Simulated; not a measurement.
# Structure optimisation: tantalum, A15

All numbers below come from an electronic-structure code, DFT, PBE, plane waves (420 eV) with PAW, scalar-relativistic.

k-point mesh 5×5×5, Fermi-Dirac smearing 0.1 eV, no spin polarisation. Cell and atoms relax.

Starting structure:

```yaml
crystal:
  lattice:
    - [5.2476303976, 0.0, 0.0]
    - [0.0, 5.2476303976, 0.0]
    - [0.0, 0.0, 5.2476303976]
  atoms:
    - { symbol: Ta, position: [0.0, 0.0, 0.0] }
    - { symbol: Ta, position: [0.5, 0.5, 0.5] }
    - { symbol: Ta, position: [0.25, 0.0, 0.5] }
    - { symbol: Ta, position: [0.75, 0.0, 0.5] }
    - { symbol: Ta, position: [0.5, 0.25, 0.0] }
    - { symbol: Ta, position: [0.5, 0.75, 0.0] }
    - { symbol: Ta, position: [0.0, 0.5, 0.25] }
    - { symbol: Ta, position: [0.0, 0.5, 0.75] }
hamiltonian:
  xc: pbe
  pseudopotentials:
    kind: paw
    paw:
      Ta: "pseudopotentials/Ta.paw"
basis:
  ecutwfc: 420
  fft_grid_basis: typed
kpoints:
  mp_grid: { grid: [5, 5, 5], shift: [0, 0, 0] }
magnetization:
  spin_polarized: false
scf:
  occupations: { method: fermi_dirac, width: 0.1 }
relax:
  max_steps: 60
  f_tol: 0.01
  cell: {}
```

What cell does the relaxation end in?

Pm-3n with a = 5.309 Å; 18.71 Å³ per atom against 18.06 at the start (3.6 %).

How much energy does the relaxation gain?

14.4 meV per atom.

Cost: the PBE relaxation behind this (8 atoms in its input) took 35 s on 2 threads (processor not recorded). The program was a development build.
